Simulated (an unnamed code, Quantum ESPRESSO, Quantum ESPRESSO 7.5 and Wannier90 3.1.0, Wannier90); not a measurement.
# straight chain of alternating Au and Cu, spacing 2.39 Å: Wannier functions and conductance

Wanted: localised orbitals and the quantum conductance of this wire: straight chain of alternating Au and Cu, spacing 2.39 Å.

Calculated with Quantum ESPRESSO 7.5 and Wannier90 3.1.0; plane-wave DFT, PBE, GBRV ultrasoft pseudopotentials (cross-check by the unnamed code with PAW datasets).

## (1) The starting structure

The cell holds 2 atoms: 1 Au and 1 Cu. Its edges and angles: a = 8.000 Å, b = 8.000 Å, c = 4.785 Å, α = 90.0°, β = 90.0°, γ = 90.0°. Vacuum lies along a and b. The structure's axis is c.

## (2) Ground state

File scf.in:

```
&control
  prefix = 'scf'
  outdir = './out'
  pseudo_dir = './pseudo'
  calculation = 'scf'
  tprnfor = .true.
/
&system
  ibrav = 0
  nat = 2
  ntyp = 2
  ecutwfc = 34
  ecutrho = 170
  occupations = 'smearing'
  smearing = 'mv'
  degauss = 0.005
/
&electrons
  conv_thr = 1e-07
  mixing_beta = 0.4
  electron_maxstep = 120
  mixing_mode = 'local-TF'
/
ATOMIC_SPECIES
  Au  196.9666  au_pbe_v1.uspp.F.UPF
  Cu  63.5460  cu_pbe_v1.2.uspp.F.UPF
CELL_PARAMETERS angstrom
  8.00000000000000 0.00000000000000 0.00000000000000
  0.00000000000000 8.00000000000000 0.00000000000000
  0.00000000000000 0.00000000000000 4.78480000000000
ATOMIC_POSITIONS crystal
  Au  0.000000000000 0.000000000000 0.000000000000
  Cu  0.000000000000 0.000000000000 0.500000000000
K_POINTS automatic
  1 1 16 0 0 0
```

Started as:

```console
$ OMP_NUM_THREADS=1 mpirun -n 2 pw.x -nk 1 -in scf.in > scf.out
```

Log:

```text
Program PWSCF v.7.5 starts
[citation notice left out]

     Parallel version (MPI & OpenMP), running on       2 processor cores
     Number of MPI processes:                 2
     Threads/MPI process:                     1

     MPI processes distributed on     1 nodes
[...]
Current dimensions of program PWSCF are:
     Max number of different atomic species (ntypx) = 10
     Max number of k-points (npk) =  40000
     Max angular momentum in pseudopotentials (lmaxx) =  4
     Message from routine setup:
     using ibrav=0 with symmetry is DISCOURAGED, use correct ibrav instead

     R & G space division:  proc/nbgrp/npool/nimage =       2
     Subspace diagonalization in iterative solution of the eigenvalue problem:
     a serial algorithm will be used

     Parallelization info
     --------------------
     sticks:   dense  smooth     PW     G-vecs:    dense   smooth      PW
     Min        1546    1234    340                38676    27638    4100
     Max        1547    1235    341                38677    27639    4101
     Sum        3093    2469    681                77353    55277    8201

     Using Slab Decomposition

     bravais-lattice index     =            0
     lattice parameter (alat)  =      15.1178  a.u.
     unit-cell volume          =    2066.5236 (a.u.)^3
     number of atoms/cell      =            2
     number of atomic types    =            2
     number of electrons       =        30.00
     number of Kohn-Sham states=           19
     kinetic-energy cutoff     =      34.0000  Ry
     charge density cutoff     =     170.0000  Ry
     scf convergence threshold =      1.0E-07
     mixing beta               =       0.4000
     number of iterations used =            8  local-TF  mixing
     Exchange-correlation= SLA  PW   PBE  PBE
                           (   1   4   3   4   0   0   0)

     celldm(1)=  15.117809  celldm(2)=   0.000000  celldm(3)=   0.000000
     celldm(4)=   0.000000  celldm(5)=   0.000000  celldm(6)=   0.000000

     crystal axes: (cart. coord. in units of alat)
               a(1) = (   1.000000   0.000000   0.000000 )
               a(2) = (   0.000000   1.000000   0.000000 )
               a(3) = (   0.000000   0.000000   0.598100 )

     reciprocal axes: (cart. coord. in units 2 pi/alat)
               b(1) = (  1.000000  0.000000  0.000000 )
               b(2) = (  0.000000  1.000000  0.000000 )
               b(3) = (  0.000000  0.000000  1.671961 )

     PseudoPot. # 1 for Au read from file:
     ./pseudo/au_pbe_v1.uspp.F.UPF
     Pseudo is Ultrasoft + core correction, Zval = 11.0
     Generated by new atomic code, or converted to UPF format
     Using radial grid of  985 points,  7 beta functions with:
                l(1) =   0
                l(2) =   0
                l(3) =   1
                l(4) =   1
                l(5) =   2
                l(6) =   2
                l(7) =   3
     Q(r) pseudized with  6 coefficients,  rinner =    1.900   1.900   1.900
                                                       1.900   1.900   1.900
                                                       1.900

     PseudoPot. # 2 for Cu read from file:
     ./pseudo/cu_pbe_v1.2.uspp.F.UPF
     Pseudo is Ultrasoft + core correction, Zval = 19.0
     Generated by new atomic code, or converted to UPF format
     Using radial grid of  867 points,  6 beta functions with:
                l(1) =   0
                l(2) =   0
                l(3) =   1
                l(4) =   1
                l(5) =   2
                l(6) =   2
     Q(r) pseudized with  8 coefficients,  rinner =    1.150   1.150   1.150
                                                       1.150   1.150

     atomic species   valence    mass     pseudopotential
     Au               11.00   196.96660     Au( 1.00)
     Cu               19.00    63.54600     Cu( 1.00)

     16 Sym. Ops., with inversion, found

   Cartesian axes

     site n.     atom                  positions (alat units)
         1        Au     tau(   1) = (   0.0000000   0.0000000   0.0000000  )
         2        Cu     tau(   2) = (   0.0000000   0.0000000   0.2990500  )

     number of k points=     9  Marzari-Vanderbilt smearing, width (Ry)=  0.0050
                       cart. coord. in units 2pi/alat
        k(    1) = (   0.0000000   0.0000000   0.0000000), wk =   0.1250000
        k(    2) = (   0.0000000   0.0000000   0.1044976), wk =   0.2500000
        k(    3) = (   0.0000000   0.0000000   0.2089952), wk =   0.2500000
        k(    4) = (   0.0000000   0.0000000   0.3134927), wk =   0.2500000
        k(    5) = (   0.0000000   0.0000000   0.4179903), wk =   0.2500000
        k(    6) = (   0.0000000   0.0000000   0.5224879), wk =   0.2500000
        k(    7) = (   0.0000000   0.0000000   0.6269855), wk =   0.2500000
        k(    8) = (   0.0000000   0.0000000   0.7314830), wk =   0.2500000
        k(    9) = (   0.0000000   0.0000000  -0.8359806), wk =   0.1250000

     Dense  grid:    77353 G-vectors     FFT dimensions: (  64,  64,  40)

     Smooth grid:    55277 G-vectors     FFT dimensions: (  60,  60,  36)

     Estimated max dynamical RAM per process >     247.63 MB

     Estimated total dynamical RAM >     495.27 MB

     Check: negative core charge=   -0.000001

     Initial potential from superposition of free atoms

     starting charge      28.9999, renormalised to      30.0000

     negative rho (up, down):  1.920E-03 0.000E+00
     Starting wfcs are   22 randomized atomic wfcs

     total cpu time spent up to now is        1.0 secs

     per-process dynamical memory:    41.4 Mb

     Self-consistent Calculation

     iteration #  1     ecut=    34.00 Ry     beta= 0.40
     Davidson diagonalization with overlap
     ethr =  1.00E-02,  avg # of iterations =  3.7

     negative rho (up, down):  1.391E-02 0.000E+00

     total cpu time spent up to now is        2.7 secs

     total energy              =    -518.48520873 Ry
     estimated scf accuracy    <       1.06173881 Ry

     iteration #  2     ecut=    34.00 Ry     beta= 0.40
[...]
negative rho (up, down):  2.614E-02 0.000E+00

[...]
total energy              =    -518.46576139 Ry
     estimated scf accuracy    <       0.22791138 Ry

     iteration #  3     ecut=    34.00 Ry     beta= 0.40
[...]
negative rho (up, down):  2.168E-02 0.000E+00

[...]
total energy              =    -518.53057162 Ry
     estimated scf accuracy    <       0.06164199 Ry

     iteration #  4     ecut=    34.00 Ry     beta= 0.40
[...]
negative rho (up, down):  4.704E-03 0.000E+00

[...]
total energy              =    -518.51174961 Ry
     estimated scf accuracy    <       0.03737400 Ry

     iteration #  5     ecut=    34.00 Ry     beta= 0.40
[...]
negative rho (up, down):  8.656E-03 0.000E+00

[...]
total energy              =    -518.51285377 Ry
     estimated scf accuracy    <       0.14739244 Ry

     iteration #  6     ecut=    34.00 Ry     beta= 0.40
[...]
negative rho (up, down):  5.162E-03 0.000E+00

[...]
total energy              =    -518.52277130 Ry
     estimated scf accuracy    <       0.00315257 Ry

     iteration #  7     ecut=    34.00 Ry     beta= 0.40
[...]
negative rho (up, down):  2.126E-03 0.000E+00

[...]
total energy              =    -518.52365034 Ry
     estimated scf accuracy    <       0.00116882 Ry

     iteration #  8     ecut=    34.00 Ry     beta= 0.40
[...]
negative rho (up, down):  1.132E-03 0.000E+00

[...]
total energy              =    -518.52369991 Ry
     estimated scf accuracy    <       0.00003951 Ry

     iteration #  9     ecut=    34.00 Ry     beta= 0.40
[...]
negative rho (up, down):  1.442E-04 0.000E+00

[...]
total energy              =    -518.52370686 Ry
     estimated scf accuracy    <       0.00014915 Ry

     iteration # 10     ecut=    34.00 Ry     beta= 0.40
[...]
negative rho (up, down):  6.211E-05 0.000E+00

[...]
total energy              =    -518.52369130 Ry
     estimated scf accuracy    <       0.00012466 Ry

     iteration # 11     ecut=    34.00 Ry     beta= 0.40
[...]
negative rho (up, down):  5.979E-05 0.000E+00

[...]
total energy              =    -518.52369600 Ry
     estimated scf accuracy    <       0.00001093 Ry

     iteration # 12     ecut=    34.00 Ry     beta= 0.40
[...]
negative rho (up, down):  3.168E-05 0.000E+00

[...]
total energy              =    -518.52369716 Ry
     estimated scf accuracy    <       0.00000063 Ry

     iteration # 13     ecut=    34.00 Ry     beta= 0.40
[...]
negative rho (up, down):  2.571E-05 0.000E+00

[...]
total energy              =    -518.52369737 Ry
     estimated scf accuracy    <       0.00000081 Ry

     iteration # 14     ecut=    34.00 Ry     beta= 0.40
[...]
negative rho (up, down):  2.760E-05 0.000E+00

[...]
total energy              =    -518.52369728 Ry
     estimated scf accuracy    <       0.00000030 Ry

     iteration # 15     ecut=    34.00 Ry     beta= 0.40
[...]
negative rho (up, down):  2.810E-05 0.000E+00

[...]
total energy              =    -518.52369726 Ry
     estimated scf accuracy    <       0.00000012 Ry

     iteration # 16     ecut=    34.00 Ry     beta= 0.40
[...]
negative rho (up, down):  2.974E-05 0.000E+00

[...]
End of self-consistent calculation

          k = 0.0000 0.0000 0.0000 (  6941 PWs)   bands (ev):

  -114.2856 -71.8645 -71.6455 -71.6455  -8.2458  -6.3641  -6.3641  -5.2551
    -5.2538  -5.0676  -4.3269  -4.3252  -3.8808  -3.7770  -3.7770  -0.2879
    -0.2879   0.7077   1.3928

          k = 0.0000 0.0000 0.1045 (  6941 PWs)   bands (ev):

  -114.2856 -71.8646 -71.6454 -71.6454  -8.2068  -6.3509  -6.3509  -5.2523
    -5.2511  -5.0544  -4.3293  -4.3277  -3.8999  -3.8120  -3.8120  -0.2406
    -0.2406   0.3585   1.4257

          k = 0.0000 0.0000 0.2090 (  6941 PWs)   bands (ev):

  -114.2856 -71.8648 -71.6454 -71.6454  -8.0909  -6.3113  -6.3113  -5.2446
    -5.2433  -5.0153  -4.3376  -4.3360  -3.9574  -3.9096  -3.9096  -0.3615
    -0.1037  -0.1037   1.5053

          k = 0.0000 0.0000 0.3135 (  6917 PWs)   bands (ev):

  -114.2855 -71.8650 -71.6453 -71.6453  -7.9014  -6.2472  -6.2472  -5.2326
    -5.2315  -4.9515  -4.3494  -4.3479  -4.0540  -4.0540  -4.0540  -1.1586
     0.1107   0.1107   1.6304

          k = 0.0000 0.0000 0.4180 (  6901 PWs)   bands (ev):

  -114.2855 -71.8653 -71.6454 -71.6454  -7.6439  -6.1629  -6.1629  -5.2182
    -5.2171  -4.8654  -4.3652  -4.3637  -4.2260  -4.2260  -4.1883  -1.9323
     0.3889   0.3889   1.8037

          k = 0.0000 0.0000 0.5225 (  6877 PWs)   bands (ev):

  -114.2855 -71.8655 -71.6453 -71.6453  -7.3311  -6.0652  -6.0652  -5.2032
    -5.2022  -4.7662  -4.4048  -4.4048  -4.3808  -4.3794  -4.3590  -2.6314
     0.7196   0.7196   2.0262

[...]
the Fermi energy is    -3.7553 ev

!    total energy              =    -518.52369730 Ry
     estimated scf accuracy    <          2.7E-09 Ry
     smearing contrib. (-TS)   =       0.00019657 Ry
     internal energy E=F+TS    =    -518.52389386 Ry

     The total energy is F=E-TS. E is the sum of the following terms:
     one-electron contribution =    -740.01675142 Ry
     hartree contribution      =     375.85848854 Ry
     xc contribution           =    -100.89405898 Ry
     ewald contribution        =     -53.47157201 Ry

     convergence has been achieved in  16 iterations

     negative rho (up, down):  2.974E-05 0.000E+00

     Forces acting on atoms (cartesian axes, Ry/au):

     atom    1 type  1   force =     0.00000000    0.00000000    0.00000000
     atom    2 type  2   force =     0.00000000    0.00000000    0.00000000

     Total force =     0.000000     Total SCF correction =     0.000000

[...]
=------------------------------------------------------------------------------=
   JOB DONE.
=------------------------------------------------------------------------------=
```

Elapsed: 29 s, on 2 MPI ranks of Arm Neoverse V2, shared host; peak memory 0.58 GiB.

Read from the output:

```
free energy  : -7054.8743 eV
Fermi energy : -3.755 eV
```

The program's own clock; routines nest. Time by routine:

```csv
routine,wall time (s),calls
PWSCF,28.26,1
electrons,26.77,1
c_bands,10.88,16
cegterg,10.32,144
h_psi,8.34,541
fftw,8.03,16314
sum_band,7.75,16
vloc_psi,7.35,541
newd,5.62,17
mix_rho,2.47,16
ffts,1.32,1878
init_run,0.85,1
calbec,0.73,721
h_psi:calbec,0.49,541
```

The run needed 16 iterations to bring the estimated error under 1e-07 Ry.

## (3) Full uniform mesh without symmetry

Wannier90 needs the states on a whole uniform mesh, listed point by point, without symmetry.

nscf.in, as its differences from the input of step 2:

```diff
@@ -1,7 +1,6 @@
 &control
-  prefix = 'scf'
+  prefix = 'nscf'
   outdir = './out'
   pseudo_dir = './pseudo'
-  calculation = 'scf'
-  tprnfor = .true.
+  calculation = 'nscf'
 /
@@ -16,5 +15,8 @@
   degauss = 0.005
+  nosym = .true.
+  noinv = .true.
+  nbnd = 33
 /
 &electrons
-  conv_thr = 1e-07
+  conv_thr = 1e-09
   mixing_beta = 0.4
@@ -22,2 +24,3 @@
   mixing_mode = 'local-TF'
+  diago_full_acc = .true.
 /
@@ -33,3 +36,11 @@
   Cu  0.000000000000 0.000000000000 0.500000000000
-K_POINTS automatic
-  1 1 16 0 0 0
+K_POINTS crystal
+8
+  0.0000000000 0.0000000000 0.0000000000 0.125
+  0.0000000000 0.0000000000 0.1250000000 0.125
+  0.0000000000 0.0000000000 0.2500000000 0.125
+  0.0000000000 0.0000000000 0.3750000000 0.125
+  0.0000000000 0.0000000000 0.5000000000 0.125
+  0.0000000000 0.0000000000 0.6250000000 0.125
+  0.0000000000 0.0000000000 0.7500000000 0.125
+  0.0000000000 0.0000000000 0.8750000000 0.125
```

Started as:

```console
$ cp -r out/scf.save out/nscf.save
$ cp out/scf.xml out/nscf.xml
$ OMP_NUM_THREADS=1 mpirun -n 2 pw.x -nk 1 -in nscf.in > nscf.out
```

Log:

```text
[banner, memory and clock lines left out]
Program PWSCF v.7.5 starts
[citation notice left out]

[...]
bravais-lattice index     =            0
     lattice parameter (alat)  =      15.1178  a.u.
     unit-cell volume          =    2066.5236 (a.u.)^3
     number of atoms/cell      =            2
     number of atomic types    =            2
     number of electrons       =        30.00
     number of Kohn-Sham states=           33
     kinetic-energy cutoff     =      34.0000  Ry
     charge density cutoff     =     170.0000  Ry
     Exchange-correlation= SLA  PW   PBE  PBE
                           (   1   4   3   4   0   0   0)

[...]
PseudoPot. # 1 for Au read from file:
     ./pseudo/au_pbe_v1.uspp.F.UPF
     Pseudo is Ultrasoft + core correction, Zval = 11.0
     Generated by new atomic code, or converted to UPF format
     Using radial grid of  985 points,  7 beta functions with:
                l(1) =   0
                l(2) =   0
                l(3) =   1
                l(4) =   1
                l(5) =   2
                l(6) =   2
                l(7) =   3
     Q(r) pseudized with  6 coefficients,  rinner =    1.900   1.900   1.900
                                                       1.900   1.900   1.900
                                                       1.900

     PseudoPot. # 2 for Cu read from file:
     ./pseudo/cu_pbe_v1.2.uspp.F.UPF
     Pseudo is Ultrasoft + core correction, Zval = 19.0
     Generated by new atomic code, or converted to UPF format
     Using radial grid of  867 points,  6 beta functions with:
                l(1) =   0
                l(2) =   0
                l(3) =   1
                l(4) =   1
                l(5) =   2
                l(6) =   2
     Q(r) pseudized with  8 coefficients,  rinner =    1.150   1.150   1.150
                                                       1.150   1.150

     atomic species   valence    mass     pseudopotential
     Au               11.00   196.96660     Au( 1.00)
     Cu               19.00    63.54600     Cu( 1.00)

     No symmetry found

[...]
number of k points=     8  Marzari-Vanderbilt smearing, width (Ry)=  0.0050
[...]
Dense  grid:    77353 G-vectors     FFT dimensions: (  64,  64,  40)

     Smooth grid:    55277 G-vectors     FFT dimensions: (  60,  60,  36)

     Check: negative core charge=   -0.000001

     The potential is recalculated from file :
     ./out/nscf.save/charge-density

     negative rho (up, down):  2.974E-05 0.000E+00
     Starting wfcs are   22 randomized atomic wfcs +   11 random wfcs

     Band Structure Calculation
     Davidson diagonalization with overlap
     c_bands:  1 eigenvalues not converged
     c_bands:  1 eigenvalues not converged

     ethr =  3.33E-12,  avg # of iterations = 83.5

     End of band structure calculation

          k = 0.0000 0.0000 0.0000 (  6941 PWs)   bands (ev):

  -114.2845 -71.8634 -71.6444 -71.6444  -8.2455  -6.3637  -6.3637  -5.2548
    -5.2535  -5.0674  -4.3261  -4.3243  -3.8801  -3.7763  -3.7763  -0.2878
    -0.2878   0.7079   1.3936   2.6597   3.2636   4.2368   4.2368   4.4606
     4.8009   6.0401   6.0401   7.6023   7.6023   7.7138   8.1355   8.2913
     8.2913

          k = 0.0000 0.0000 0.2090 (  6941 PWs)   bands (ev):

  -114.2845 -71.8637 -71.6443 -71.6443  -8.0906  -6.3110  -6.3110  -5.2444
    -5.2431  -5.0152  -4.3367  -4.3352  -3.9567  -3.9089  -3.9089  -0.3613
    -0.1036  -0.1036   1.5061   2.7583   4.3476   4.3476   4.4408   4.5536
     4.9251   5.3394   5.3394   6.3887   7.5290   7.6341   7.6341   8.8344
     8.9233

[...]
the Fermi energy is    -3.7577 ev
     (compare with:    -3.7553 eV, computed in scf)

[...]
```

It took 20 s on 2 MPI ranks; peak memory 0.25 GiB.

This step gave:

| Item | Value |
| --- | --- |
| Fermi energy | -3.758 eV |

The program's own clock; routines nest. Time by routine:

```csv
routine,wall time (s),calls
PWSCF,19.84,1
electrons,19.13,1
c_bands,19.13,1
cegterg,18.68,36
h_psi,12.27,712
vloc_psi,10.86,712
fftw,9.9,19136
h_psi:calbec,0.7,712
calbec,0.7,712
cdiaghg,0.69,676
add_vuspsi,0.67,712
s_psi,0.65,712
init_run,0.53,1
newd,0.34,1
```

(Part 1 of 5 ends here.)

[Logs are printed without paths, hosts, clocks, repeated set-up lines and the standing remarks that a program may print on its own settings, such as how far it seeks lower states.]

[Hosts, paths, dates, database ids (printed as entryN), source tags and the programs' standing remarks are cut or masked in the printed files.]

[Maps of the electrostatic potential energy from the unnamed code leave out the sawtooth potential of an applied field or a dipole correction, so their vacuum need not be flat; planar profiles and work functions include it.]
